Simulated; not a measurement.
**TiW2C3 and its competing phases**

The calculation used an electronic-structure code, DFT PBE, scalar-relativistic, plane waves, PAW. All cells share a 420 eV cutoff and Γ-centred k meshes spaced at most about 0.3 Å⁻¹ (about 0.25 or finer for metals, 2π included). Spin is collinear in cells that carry moments; the others ran without spin or lost their moments.

Energies over the elements count from the elements' standard structures at the same level, with no fitted energy shifts.

Temperature and zero-point effects are left out. These runs have no spin–orbit coupling, which can matter for W. The reference form of C is held partly by dispersion forces, which this level lacks. Another magnetic order may lie lower.

The competitors are the elements and 7 reference phases of this chemical system (from databases or known types: Ti2C, Ti3C2, Ti8C5, TiC, TiW, W2C, WC), relaxed at the same level; other known phases may be missing.

The candidate was reached from: Ti and W ordered on tungsten carbide sites.

```cif
data_structure
_symmetry_space_group_name_H-M 'P-6m2'
_symmetry_Int_Tables_number 187
_cell_length_a 2.9479
_cell_length_b 2.9479
_cell_length_c 8.4477
_cell_angle_alpha 90.000
_cell_angle_beta 90.000
_cell_angle_gamma 120.000
_cell_volume 63.57
loop_
_atom_site_label
_atom_site_type_symbol
_atom_site_symmetry_multiplicity
_atom_site_Wyckoff_symbol
_atom_site_fract_x
_atom_site_fract_y
_atom_site_fract_z
_atom_site_occupancy
Ti1 Ti 1 a 0.00000 0.00000 0.00000 1
W1 W 2 g 0.00000 0.00000 0.66881 1
C1 C 2 i 0.66667 0.33333 0.82815 1
C2 C 1 f 0.66667 0.33333 0.50000 1
```

Problem. Into what would it decompose?

Solution. Its formation energy is -0.144 eV/atom. The lowest competing mixture at this composition is this:

```
phase      space group             source  share of atoms  ΔE_f (eV/atom)
  TiC  Fm-3m (No. 225)      textbook type          0.3333          -0.831
   WC  P-6m2 (No. 187)  Materials Project          0.6667          -0.145
```

The mixture lies at -0.374 eV/atom, and the candidate lies 0.23 eV/atom above it. The candidate matches no cell in the subsets of the Crystallography Open Database and the Materials Project at hand. The margin is far too high for a likely synthesis. It carries parallel moments up to 0.3 μB.
